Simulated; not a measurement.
Geometry optimisation: input, command and trajectory.

```yaml
crystal:
  lattice:
    - [5.4068167661, 0.0, 0.0]
    - [0.0, 5.4068167661, 0.0]
    - [0.0, 0.0, 5.4068167661]
  atoms:
    - { symbol: Ca, position: [0.0, 0.0, 0.0] }
    - { symbol: Ca, position: [0.5, 0.5, 0.5] }
    - { symbol: W, position: [0.0, 0.5, 0.25] }
    - { symbol: W, position: [0.0, 0.5, 0.75] }
    - { symbol: W, position: [0.25, 0.0, 0.5] }
    - { symbol: W, position: [0.75, 0.0, 0.5] }
    - { symbol: W, position: [0.5, 0.75, 0.0] }
    - { symbol: W, position: [0.5, 0.25, 0.0] }
basis:
  ecutwfc: 420
kpoints:
  mp_grid: { grid: [4, 4, 4] }
hamiltonian:
  xc: pbe
scf:
  occupations: { method: gaussian, width: 0.1 }
  lower_state_search: "off"
output:
  forces: true
  stress: true
  eigenvalues: true
relax:
  adjacent_minimum: "off"
  f_tol: 0.04
  max_steps: 70
  cell: { stress_tol: 0.4 }
```

```bash
dft run input.yaml --threads 1 --pin off --max-ram 2560MiB --backend cpu --events-out ev --progress --plain --runs-dir out
```

The calculation used an electronic-structure code, DFT PBE, scalar-relativistic, plane waves, PAW.

Of 5 frames 5 are shown, positions in Å and forces in eV/Å; the SCF threshold varies from step to step. Steps run on the plane waves of an earlier cell, with a Pulay correction in the pressure. The basis is chosen afresh for the last frame, the zero of the energies, and at times for earlier ones too; energy and pressure step there, also at an unchanged geometry.

```xyz
8
Lattice="5.4068 0.0000 0.0000 0.0000 5.4068 0.0000 0.0000 0.0000 5.4068" Properties=species:S:1:pos:R:3:forces:R:3 pbc="T T T" step=1 free_energy_over_end_meV_per_atom=68.22 pressure_GPa=-12.34
Ca    0.0000    0.0000    0.0000    0.0000    0.0000    0.0000
Ca    2.7034    2.7034    2.7034    0.0000    0.0000    0.0000
W     0.0000    2.7034    1.3517    0.0000    0.0000    0.0000
W     0.0000    2.7034    4.0551    0.0000    0.0000    0.0000
W     1.3517    0.0000    2.7034    0.0000    0.0000    0.0000
W     4.0551    0.0000    2.7034    0.0000    0.0000    0.0000
W     2.7034    4.0551    0.0000    0.0000    0.0000    0.0000
W     2.7034    1.3517    0.0000    0.0000    0.0000    0.0000
8
Lattice="5.1432 0.0000 0.0000 0.0000 5.1432 0.0000 0.0000 0.0000 5.1432" Properties=species:S:1:pos:R:3:forces:R:3 pbc="T T T" step=2 free_energy_over_end_meV_per_atom=39.31 pressure_GPa=12.22
Ca    0.0000    0.0000    0.0000    0.0000    0.0000    0.0000
Ca    2.5716    2.5716    2.5716    0.0000    0.0000    0.0000
W     0.0000    2.5716    1.2858    0.0000    0.0000    0.0000
W     0.0000    2.5716    3.8574    0.0000    0.0000    0.0000
W     1.2858    0.0000    2.5716    0.0000    0.0000    0.0000
W     3.8574    0.0000    2.5716    0.0000    0.0000    0.0000
W     2.5716    3.8574    0.0000    0.0000    0.0000    0.0000
W     2.5716    1.2858    0.0000    0.0000    0.0000    0.0000
8
Lattice="5.2678 0.0000 0.0000 0.0000 5.2678 0.0000 0.0000 0.0000 5.2678" Properties=species:S:1:pos:R:3:forces:R:3 pbc="T T T" step=3 free_energy_over_end_meV_per_atom=0.39 pressure_GPa=-1.46
Ca    0.0000    0.0000    0.0000    0.0000    0.0000    0.0000
Ca    2.6339    2.6339    2.6339    0.0000    0.0000    0.0000
W     0.0000    2.6339    1.3169    0.0000    0.0000    0.0000
W     0.0000    2.6339    3.9508    0.0000    0.0000    0.0000
W     1.3169    0.0000    2.6339    0.0000    0.0000    0.0000
W     3.9508    0.0000    2.6339    0.0000    0.0000    0.0000
W     2.6339    3.9508    0.0000    0.0000    0.0000    0.0000
W     2.6339    1.3169    0.0000    0.0000    0.0000    0.0000
8
Lattice="5.2539 0.0000 0.0000 0.0000 5.2539 0.0000 0.0000 0.0000 5.2539" Properties=species:S:1:pos:R:3:forces:R:3 pbc="T T T" step=4 free_energy_over_end_meV_per_atom=-0.37 pressure_GPa=-0.14
Ca    0.0000    0.0000    0.0000    0.0000    0.0000    0.0000
Ca    2.6269    2.6269    2.6269    0.0000    0.0000    0.0000
W     0.0000    2.6269    1.3135    0.0000    0.0000    0.0000
W     0.0000    2.6269    3.9404    0.0000    0.0000    0.0000
W     1.3135    0.0000    2.6269    0.0000    0.0000    0.0000
W     3.9404    0.0000    2.6269    0.0000    0.0000    0.0000
W     2.6269    3.9404    0.0000    0.0000    0.0000    0.0000
W     2.6269    1.3135    0.0000    0.0000    0.0000    0.0000
8
Lattice="5.2539 0.0000 0.0000 0.0000 5.2539 0.0000 0.0000 0.0000 5.2539" Properties=species:S:1:pos:R:3:forces:R:3 pbc="T T T" step=5 free_energy_over_end_meV_per_atom=0.00 pressure_GPa=-0.15
Ca    0.0000    0.0000    0.0000    0.0000    0.0000    0.0000
Ca    2.6269    2.6269    2.6269    0.0000    0.0000    0.0000
W     0.0000    2.6269    1.3135    0.0000    0.0000    0.0000
W     0.0000    2.6269    3.9404    0.0000    0.0000    0.0000
W     1.3135    0.0000    2.6269    0.0000    0.0000    0.0000
W     3.9404    0.0000    2.6269    0.0000    0.0000    0.0000
W     2.6269    3.9404    0.0000    0.0000    0.0000    0.0000
W     2.6269    1.3135    0.0000    0.0000    0.0000    0.0000
```

The start puts this composition into another compound's structure type, which needn't suit it. At the end the space group is Pm-3n (tolerance 0.05 Å).

It took 37 s on 1 thread of Arm Neoverse V1, with other jobs on the host, peak memory 0.43 GiB.

The k mesh is coarse. Spin–orbit coupling is left out, which can shift energies with elements as heavy as these.